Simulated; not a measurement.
# Relaxing YRe2

The calculation used DFT PBE, scalar-relativistic, plane waves, PAW. Cutoff 420 eV, Γ-centred k mesh, Gaussian smearing, no spin polarisation in the final step.

The start puts YRe2 on the fluorite structure type (Fm-3m, No. 225), with Y in place of Ca, Re in place of F, at a guessed volume.

```
Y Re
1.0
     0.00000    3.02586    3.02586
     3.02586    0.00000    3.02586
     3.02586    3.02586    0.00000
Y Re
1 2
Direct
  0.00000 0.00000 0.00000
  0.25000 0.25000 0.25000
  0.75000 0.75000 0.75000
```

Cell and atoms relax at zero pressure; the relaxation can't lower the symmetry of the start. After a coarse first stage the cell is made exact in the group found at 0.06 Å.

Energies over the elements count from the elements' standard structures at the same level, with no empirical corrections.

Question: Describe the relaxed structure.

Answer: It keeps Fm-3m (No. 225). The result has the fluorite structure. Conventional cell: a = 6.347 Å. Around Y lie 8 Re at 2.75 Å; around Re lie 4 Y at 2.75 Å and 6 Re at 3.17 Å.

```
Y Re
1.0
     0.00000    3.17352    3.17352
     3.17352    0.00000    3.17352
     3.17352    3.17352    0.00000
Y Re
1 2
Direct
  0.00000 0.00000 0.00000
  0.25000 0.25000 0.25000
  0.75000 0.75000 0.75000
```

Question: What are its volume, energy, density and gap?

Answer: The volume per atom is 21.31 Å³ and the density is 11.98 g/cm³. The energy over the elements is 2.08 eV/atom. The gap on the 12×12×12 mesh is 0 eV (a metal).

The final run used a 12×12×12 mesh on its 3-atom cell and 0.10 eV smearing. The k mesh leaves about 4 meV/atom of noise in metals. Spin–orbit coupling is left out. A structure relaxed within its symmetry needn't be a true minimum.

Cost: 3 runs of about 0.77 core-minutes in all, on Arm Neoverse V1 (shared hosts).